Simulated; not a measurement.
# SnAu: a short molecular-dynamics run

What does SnAu do over 20 steps of 1 fs at constant energy, with velocities drawn for 100 K? The cell is a distorted structure of 4 atoms, taken as it stands, without a relaxation.

All numbers below are computed with an electronic-structure code (DFT PBE, plane waves, PAW, scalar-relativistic, no spin polarisation).

**1. The system as given**

The cell holds 4 atoms (Au2Sn2): a = 4.450 Å, b = 4.310 Å, c = 5.586 Å, α = 93.25°, β = 90.22°, γ = 118.24°.

Structure file:

```
Au Sn
1.0
     4.44829    0.10801   -0.00651
    -2.13061    3.74405   -0.12276
    -0.00832   -0.18591    5.58244
Au Sn
2 2
Direct
  0.09205 0.04755 0.96816
  0.98725 0.99071 0.49999
  0.34395 0.65900 0.31012
  0.65391 0.32393 0.70976
```

**2. The run**

input.yaml

```yaml
crystal:
  lattice:
    - [4.448288, 0.108006, -0.006513]
    - [-2.130608, 3.744051, -0.122762]
    - [-0.00832, -0.185906, 5.582443]
  atoms:
    - { symbol: Au, position: [0.092055, 0.047547, 0.968158] }
    - { symbol: Au, position: [0.987255, 0.990712, 0.499985] }
    - { symbol: Sn, position: [0.343945, 0.658997, 0.310117] }
    - { symbol: Sn, position: [0.653911, 0.323926, 0.709761] }
kpoints:
  mp_grid: { grid: [4, 4, 3] }
magnetization:
  spin_polarized: false
scf:
  occupations: { method: gaussian, width: 0.1 }
hamiltonian:
  pseudopotentials: { kind: paw }
  xc: pbe
basis:
  ecutwfc: 420
md:
  timestep: 1.0
  n_steps: 20
  ensemble: nve
  temperature: 100.0
  initial_velocities: maxwell_boltzmann
  seed: 765919
```

Launch:

```bash
$ dft run input.yaml --threads 2 --pin off --max-ram 2560MiB --backend cpu --events-out ev --progress --plain --runs-dir out
```

The program printed:

```text
Warning: md: disabling space-group detection — thermal motion breaks the input geometry's symmetry, so no spatial operation reduces the k-mesh or symmetrises the density; time reversal is kept, so that k and −k are solved as one point where they differ and the mesh holds both, and exact exchange and, on two spinor components, a DFT+U term hold to it where the run has them: on two components no moment then forms, and a state that bears one, which a typed moment (crystal.atoms[].spin; refused beside efield: under a hybrid functional) reaches, can lie lower, under hf by electronvolts; crystal.symmetry.detect: false (a key that needs symmetry detection or time reversal refuses this as the deck is read) with time_reversal: false beside it drops time reversal too
Warning: RAYON_NUM_THREADS=2 ignored (pool sized by the plan → 2); use --threads N
Engine: dft, x86_64-unknown-linux-gnu
Pseudopotentials: kind: paw
Pseudopotential: Au, paw, valence charge 19, recommended cutoff 420 eV (normal), Au.paw
Pseudopotential: Sn, paw, valence charge 14, recommended cutoff 420 eV (normal), Sn.paw
Functional definition: PBE
  parameter kappa = 0.804
  parameter beta = 0.06672455060314922
  exchange = pbe_x(kappa = kappa, mu = beta*pi^2/3)
  correlation = pbe_c(beta = beta)
Crystal: 4 atoms, lattice volume = 94.154 Å³
Basis set: ecut = 420 eV, 1843 PW (Γ), exchange–correlation on 60×60×80 points (8 copies of the dense FFT grid, shifted against one another)
Bands: 40, of which v1, the nominal top of the filled ones, is band 33 counted from 1 (32 counted from 0)
Symmetry: 1 space group operations
k-points: 26 of 48 (time reversal used)
Non-local potential: Au, projectors of the file, l = 0: 3, l = 1: 2, l = 2: 2, l = 3: 1
Non-local potential: Sn, projectors of the file, l = 0: 2, l = 1: 2, l = 2: 2, l = 3: 2
PAW form: soft (Blöchl's): semilocal exchange-correlation on the pseudo side does not see the compensation charge
PAW one-centre angular grid: Au, 590 points (default); XC on 64 Gauss nodes
PAW one-centre angular grid: Sn, 590 points (default); XC on 64 Gauss nodes
Initial density: superposition of atomic densities (neutral atoms: chi_scale 0, normalization atom), corrected by the library's trained network
Initial wavefunctions: pseudopotential atomic-orbital guess
Functional: x = pbe(κ = 0.804, μ = 0.2195149727645171), c = pbe(β = 0.06672455060314922)
SCF iter   1: F=—  HF=-38347.227726 eV  |F-HF|=—  |Δ(HF+E_count)|=         —  Δρ=2.64e-3  dr2=1.78e-2  ethr=1.77e-3  ⟨swp⟩=7.2  Hψ=4352  notcnv=0  defer=5
preconditioner: auto → LDOS  [metal: Δε(μ)=0.094 eV  Ē_g=15.559 eV  σ=0.100 eV  W_gap=0.45  n_scr=22 (ndim 8)  ℏωp=27.1 eV  f_vac=0.032  D(μ)=1.27/eV (n_scr^D=2)  β→1.0]
SCF iter   2: F=—  HF=-38347.226880 eV  |F-HF|=—  |Δ(HF+E_count)|=   8.46e-4  Δρ=1.78e-3  dr2=6.36e-3  ethr=2.70e-5  ⟨swp⟩=2.0  Hψ=1996  notcnv=0  defer=26
SCF iter   3: F=—  HF=-38347.225421 eV  |F-HF|=—  |Δ(HF+E_count)|=   1.46e-3  Δρ=4.91e-4  dr2=4.31e-4  ethr=9.64e-6  ⟨swp⟩=2.0  Hψ=1647  notcnv=0  defer=26
SCF iter   4: F=—  HF=-38347.225310 eV  |F-HF|=—  |Δ(HF+E_count)|=   1.11e-4  Δρ=1.01e-4  dr2=1.29e-5  ethr=6.54e-7  ⟨swp⟩=2.0  Hψ=1645  notcnv=0  defer=26
SCF iter   5: F=—  HF=-38347.225310 eV  |F-HF|=—  |Δ(HF+E_count)|=   4.78e-7  Δρ=3.83e-5  dr2=1.93e-6  ethr=1.95e-8  ⟨swp⟩=3.0  Hψ=1773  notcnv=0  defer=26
SCF iter   6: F=—  HF=-38347.225319 eV  |F-HF|=—  |Δ(HF+E_count)|=   9.34e-6  Δρ=1.02e-5  dr2=8.73e-8  ethr=2.93e-9  ⟨swp⟩=2.3  Hψ=1527  notcnv=0  defer=26
SCF iter   7: F=—  HF=-38347.225319 eV  |F-HF|=—  |Δ(HF+E_count)|=   5.60e-8  Δρ=4.00e-6  dr2=1.50e-8  ethr=1.32e-10  ⟨swp⟩=2.0  Hψ=1385  notcnv=0  defer=26
SCF iter   8: F=-38347.225319 eV  HF=-38347.225319 eV  |F-HF|=6.33e-10  |Δ(HF+E_count)|=   1.57e-9  Δρ=9.84e-7  dr2=5.58e-10  ethr=6.06e-12  ⟨swp⟩=5.0  Hψ=3560  notcnv=0
SCF 1 converged in 8 iterations: F = -38347.225319 eV  dr2 = 5.58e-10
md step     0: t =     0.00 fs  T =   100.0 K  F+E_penalty+E_count = -38347.22531908 eV  E_kin = 0.038778 eV  conserved = -38347.18654108 eV  (8 SCF iters)
Initial density: handed on by an earlier stage of this run
Initial wavefunctions: those handed on with the density
iter 1 solved again at ethr=1.07e-7 eV; its pass at ethr=3.10e-3 eV (dr2=7.07e-5 eV) is discarded
SCF iter   1: F=—  HF=-38347.228578 eV  |F-HF|=—  |Δ(HF+E_count)|=         —  Δρ=1.19e-4  dr2=9.71e-6  ethr=1.07e-7  ⟨swp⟩=3.0  Hψ=5014  notcnv=0
preconditioner: auto → LDOS  [metal: Δε(μ)=0.100 eV  Ē_g=15.566 eV  σ=0.100 eV  W_gap=0.47  n_scr=22 (ndim 8)  ℏωp=27.1 eV  f_vac=0.029  D(μ)=1.32/eV (n_scr^D=2)  β→1.0]
SCF iter   2: F=—  HF=-38347.228584 eV  |F-HF|=—  |Δ(HF+E_count)|=   5.83e-6  Δρ=7.98e-5  dr2=1.01e-5  ethr=1.47e-8  ⟨swp⟩=2.0  Hψ=1841  notcnv=0
SCF iter   3: F=—  HF=-38347.228576 eV  |F-HF|=—  |Δ(HF+E_count)|=   7.88e-6  Δρ=1.20e-5  dr2=2.40e-7  ethr=1.47e-8  ⟨swp⟩=2.0  Hψ=1691  notcnv=0
SCF iter   4: F=—  HF=-38347.228578 eV  |F-HF|=—  |Δ(HF+E_count)|=   2.29e-6  Δρ=5.24e-6  dr2=4.61e-8  ethr=3.64e-10  ⟨swp⟩=2.0  Hψ=1803  notcnv=0
SCF iter   5: F=-38347.228578 eV  HF=-38347.228578 eV  |F-HF|=5.82e-11  |Δ(HF+E_count)|=   1.35e-8  Δρ=8.18e-7  dr2=5.41e-10  ethr=6.06e-12  ⟨swp⟩=3.4  Hψ=4246  notcnv=0
SCF 2 converged in 5 iterations: F = -38347.228578 eV  dr2 = 5.41e-10
md step     1: t =     1.00 fs  T =   108.4 K  F+E_penalty+E_count = -38347.22857842 eV  E_kin = 0.042037 eV  conserved = -38347.18654187 eV  (5 SCF iters)
iter 1 solved again at ethr=1.19e-7 eV; its pass at ethr=3.10e-3 eV (dr2=7.87e-5 eV) is discarded
SCF iter   1: F=—  HF=-38347.232420 eV  |F-HF|=—  |Δ(HF+E_count)|=         —  Δρ=1.24e-4  dr2=1.06e-5  ethr=1.19e-7  ⟨swp⟩=3.0  Hψ=4938  notcnv=0
preconditioner: auto → LDOS  [metal: Δε(μ)=0.099 eV  Ē_g=15.566 eV  σ=0.100 eV  W_gap=0.46  n_scr=22 (ndim 8)  ℏωp=27.1 eV  f_vac=0.029  D(μ)=1.32/eV (n_scr^D=2)  β→1.0]
SCF iter   2: F=—  HF=-38347.232423 eV  |F-HF|=—  |Δ(HF+E_count)|=   3.02e-6  Δρ=8.34e-5  dr2=1.12e-5  ethr=1.61e-8  ⟨swp⟩=2.0  Hψ=1841  notcnv=0
SCF iter   3: F=—  HF=-38347.232425 eV  |F-HF|=—  |Δ(HF+E_count)|=   2.20e-6  Δρ=1.28e-5  dr2=2.74e-7  ethr=1.61e-8  ⟨swp⟩=2.0  Hψ=1691  notcnv=0
SCF iter   4: F=—  HF=-38347.232422 eV  |F-HF|=—  |Δ(HF+E_count)|=   3.24e-6  Δρ=5.65e-6  dr2=5.30e-8  ethr=4.16e-10  ⟨swp⟩=2.0  Hψ=1815  notcnv=0
SCF iter   5: F=-38347.232422 eV  HF=-38347.232422 eV  |F-HF|=1.46e-10  |Δ(HF+E_count)|=   1.55e-8  Δρ=8.91e-7  dr2=6.83e-10  ethr=6.06e-12  ⟨swp⟩=3.1  Hψ=4398  notcnv=0
SCF 3 converged in 5 iterations: F = -38347.232422 eV  dr2 = 6.83e-10
md step     2: t =     2.00 fs  T =   118.3 K  F+E_penalty+E_count = -38347.23242155 eV  E_kin = 0.045879 eV  conserved = -38347.18654277 eV  (5 SCF iters)
iter 1 solved again at ethr=1.76e-8 eV; its pass at ethr=3.10e-3 eV (dr2=1.16e-5 eV) is discarded
SCF iter   1: F=—  HF=-38347.236835 eV  |F-HF|=—  |Δ(HF+E_count)|=         —  Δρ=1.29e-4  dr2=1.18e-5  ethr=1.76e-8  ⟨swp⟩=2.1  Hψ=4451  notcnv=0
preconditioner: auto → LDOS  [metal: Δε(μ)=0.098 eV  Ē_g=15.566 eV  σ=0.100 eV  W_gap=0.46  n_scr=22 (ndim 8)  ℏωp=27.1 eV  f_vac=0.029  D(μ)=1.32/eV (n_scr^D=2)  β→1.0]
SCF iter   2: F=—  HF=-38347.236842 eV  |F-HF|=—  |Δ(HF+E_count)|=   6.61e-6  Δρ=8.83e-5  dr2=1.28e-5  ethr=1.76e-8  ⟨swp⟩=2.0  Hψ=1846  notcnv=0
SCF iter   3: F=—  HF=-38347.236835 eV  |F-HF|=—  |Δ(HF+E_count)|=   6.83e-6  Δρ=1.36e-5  dr2=3.06e-7  ethr=1.76e-8  ⟨swp⟩=2.0  Hψ=1691  notcnv=0
SCF iter   4: F=—  HF=-38347.236834 eV  |F-HF|=—  |Δ(HF+E_count)|=   7.75e-7  Δρ=6.03e-6  dr2=6.03e-8  ethr=4.63e-10  ⟨swp⟩=2.0  Hψ=1834  notcnv=0
SCF iter   5: F=-38347.236834 eV  HF=-38347.236834 eV  |F-HF|=2.84e-10  |Δ(HF+E_count)|=   1.77e-8  Δρ=9.81e-7  dr2=8.91e-10  ethr=6.06e-12  ⟨swp⟩=3.1  Hψ=4355  notcnv=0
SCF 4 converged in 5 iterations: F = -38347.236834 eV  dr2 = 8.91e-10
md step     3: t =     3.00 fs  T =   129.7 K  F+E_penalty+E_count = -38347.23683431 eV  E_kin = 0.050291 eV  conserved = -38347.18654376 eV  (5 SCF iters)
iter 1 solved again at ethr=1.86e-8 eV; its pass at ethr=3.10e-3 eV (dr2=1.23e-5 eV) is discarded
SCF iter   1: F=—  HF=-38347.241809 eV  |F-HF|=—  |Δ(HF+E_count)|=         —  Δρ=1.35e-4  dr2=1.29e-5  ethr=1.86e-8  ⟨swp⟩=1.0  Hψ=3752  notcnv=0
preconditioner: auto → LDOS  [metal: Δε(μ)=0.097 eV  Ē_g=15.565 eV  σ=0.100 eV  W_gap=0.46  n_scr=22 (ndim 8)  ℏωp=27.1 eV  f_vac=0.029  D(μ)=1.32/eV (n_scr^D=2)  β→1.0]
SCF iter   2: F=—  HF=-38347.241806 eV  |F-HF|=—  |Δ(HF+E_count)|=   2.62e-6  Δρ=9.17e-5  dr2=1.41e-5  ethr=1.86e-8  ⟨swp⟩=2.1  Hψ=1845  notcnv=0
SCF iter   3: F=—  HF=-38347.241790 eV  |F-HF|=—  |Δ(HF+E_count)|=   1.60e-5  Δρ=1.45e-5  dr2=3.52e-7  ethr=1.86e-8  ⟨swp⟩=2.0  Hψ=1691  notcnv=0
SCF iter   4: F=—  HF=-38347.241801 eV  |F-HF|=—  |Δ(HF+E_count)|=   1.08e-5  Δρ=6.32e-6  dr2=6.52e-8  ethr=5.33e-10  ⟨swp⟩=2.0  Hψ=1835  notcnv=0
SCF iter   5: F=-38347.241801 eV  HF=-38347.241801 eV  |F-HF|=2.84e-10  |Δ(HF+E_count)|=   1.94e-8  Δρ=1.01e-6  dr2=9.44e-10  ethr=6.06e-12  ⟨swp⟩=3.1  Hψ=4424  notcnv=0
SCF 5 converged in 5 iterations: F = -38347.241801 eV  dr2 = 9.44e-10
md step     4: t =     4.00 fs  T =   142.5 K  F+E_penalty+E_count = -38347.24180100 eV  E_kin = 0.055256 eV  conserved = -38347.18654485 eV  (5 SCF iters)
iter 1 solved again at ethr=1.27e-12 eV; its pass at ethr=3.10e-3 eV (dr2=8.39e-10 eV) is discarded
SCF iter   1: F=—  HF=-38347.247301 eV  |F-HF|=—  |Δ(HF+E_count)|=         —  Δρ=1.02e-6  dr2=8.43e-10  ethr=1.27e-12  ⟨swp⟩=2.2  Hψ=3516  notcnv=0
preconditioner: auto → LDOS  [metal: Δε(μ)=0.096 eV  Ē_g=15.565 eV  σ=0.100 eV  W_gap=0.45  n_scr=22 (ndim 8)  ℏωp=27.1 eV  f_vac=0.029  D(μ)=1.32/eV (n_scr^D=2)  β→1.0]
SCF iter   2: F=-38347.247304 eV  HF=-38347.247304 eV  |F-HF|=1.16e-10  |Δ(HF+E_count)|=   3.69e-6  Δρ=3.92e-7  dr2=1.69e-10  ethr=1.27e-12  ⟨swp⟩=4.0  Hψ=3256  notcnv=0
SCF 6 converged in 2 iterations: F = -38347.247304 eV  dr2 = 1.69e-10
md step     5: t =     5.00 fs  T =   156.7 K  F+E_penalty+E_count = -38347.24730438 eV  E_kin = 0.060758 eV  conserved = -38347.18654603 eV  (2 SCF iters)
SCF iter   1: F=—  HF=-38347.253326 eV  |F-HF|=—  |Δ(HF+E_count)|=         —  Δρ=2.55e-6  dr2=7.19e-9  ethr=6.06e-11  ⟨swp⟩=1.5  Hψ=1472  notcnv=0  defer=28
preconditioner: auto → LDOS  [metal: Δε(μ)=0.095 eV  Ē_g=15.564 eV  σ=0.100 eV  W_gap=0.45  n_scr=22 (ndim 8)  ℏωp=27.1 eV  f_vac=0.029  D(μ)=1.32/eV (n_scr^D=2)  β→1.0]
SCF iter   2: F=—  HF=-38347.253326 eV  |F-HF|=—  |Δ(HF+E_count)|=  4.00e-10  Δρ=1.75e-6  dr2=5.02e-9  ethr=1.09e-11  ⟨swp⟩=2.3  Hψ=1976  notcnv=0  defer=28
SCF iter   3: F=-38347.253326 eV  HF=-38347.253326 eV  |F-HF|=0.00e0  |Δ(HF+E_count)|=   1.68e-9  Δρ=2.78e-7  dr2=6.29e-11  ethr=6.06e-12  ⟨swp⟩=4.7  Hψ=3350  notcnv=0
SCF 7 converged in 3 iterations: F = -38347.253326 eV  dr2 = 6.29e-11
md step     6: t =     6.00 fs  T =   172.2 K  F+E_penalty+E_count = -38347.25332583 eV  E_kin = 0.066779 eV  conserved = -38347.18654727 eV  (3 SCF iters)
SCF iter   1: F=—  HF=-38347.259845 eV  |F-HF|=—  |Δ(HF+E_count)|=         —  Δρ=1.67e-6  dr2=3.57e-9  ethr=1.09e-10  ⟨swp⟩=1.3  Hψ=1469  notcnv=0  defer=30
preconditioner: auto → LDOS  [metal: Δε(μ)=0.094 eV  Ē_g=15.563 eV  σ=0.100 eV  W_gap=0.44  n_scr=22 (ndim 8)  ℏωp=27.1 eV  f_vac=0.029  D(μ)=1.32/eV (n_scr^D=2)  β→1.0]
```

(Continued in part 2 of 2.)

Cost: the run behind this (4 atoms in its input) took 49 s of wall time on 2 threads (processor not recorded). The program was a development build.
